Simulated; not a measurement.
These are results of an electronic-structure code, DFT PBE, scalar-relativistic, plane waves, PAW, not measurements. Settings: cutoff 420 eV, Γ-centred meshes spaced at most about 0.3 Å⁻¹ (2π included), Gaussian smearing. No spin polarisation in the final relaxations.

Temperature and zero-point effects are left out. All come from trial cells, and lower structures may exist.

**Question.** Which of these relaxed structures of BeZn₅O₆ is the lowest in energy?
A.

```xyz
12
Lattice="2.9763 0.0000 0.0000 -1.4882 2.5776 0.0000 0.0000 0.0000 14.8288" Properties=species:S:1:pos:R:3 pbc="T T T"
Be    0.0000    0.0000    7.4144
Zn    0.0000    1.7184   12.2730
Zn    1.4882    0.8592    9.7168
Zn    0.0000    1.7184    5.1119
Zn    1.4882    0.8592    2.5558
Zn    0.0000    0.0000    0.0000
O     0.0000    0.0000   10.9940
O     0.0000    1.7184    8.4099
O     1.4882    0.8592    6.4189
O     0.0000    0.0000    3.8348
O     0.0000    1.7184    1.2781
O     1.4882    0.8592   13.5506
```

B.

```xyz
12
Lattice="2.1383 -6.4761 0.0000 2.1383 6.4761 0.0000 0.0000 0.0000 4.1962" Properties=species:S:1:pos:R:3 pbc="T T T"
Be    0.0000    0.0000    0.0000
Zn    2.1383    2.0491    0.0000
Zn    2.1383   -2.0491    0.0000
Zn    2.1383    0.0000    2.0981
Zn    2.1383   -4.3791    2.0981
Zn    2.1383    4.3791    2.0981
O     2.1383    2.2449    2.0981
O     2.1383   -2.2449    2.0981
O     0.0000    0.0000    2.0981
O     2.1383   -4.6893    0.0000
O     2.1383    4.6893    0.0000
O     2.1383    0.0000    0.0000
```

**Answer.** A. It has Be and Zn ordered on rock salt sites, space group P-3m1 (No. 164); the next, B, with Be and Zn ordered on rock salt sites, space group Cmmm (No. 65), lies 10 meV/atom higher. Counting O atoms around Be and Zn (those within 1.25 times the shortest such distance or 1.15 times the sum of covalent radii; a plus sign parts nearer from farther groups; the shortest distance is added where it exceeds 1.18 times the sum of covalent radii; a slash parts the counts of unlike sites), the lowest has Be 6 from 2.0 Å, Zn 6 and the next has Be 2+4, Zn 5/6.

Cells relaxed within their symmetry can be saddle points. Some types were kept out of the candidates beforehand, so the set may lack a known form.

Of two of the runs behind this (PBE cell relaxation; inputs of 12 atoms), the shorter needed 92 s of wall time and the longer 12 min, on one thread of Intel Xeon at 2.5 GHz (Skylake/Cascade Lake). Launch command: `dft run input.yaml --threads 1 --pin off --max-ram 2560MiB --backend cpu --events-out ev --progress --plain --runs-dir out`. The hosts were shared, so the times are rough. The program was a development build.
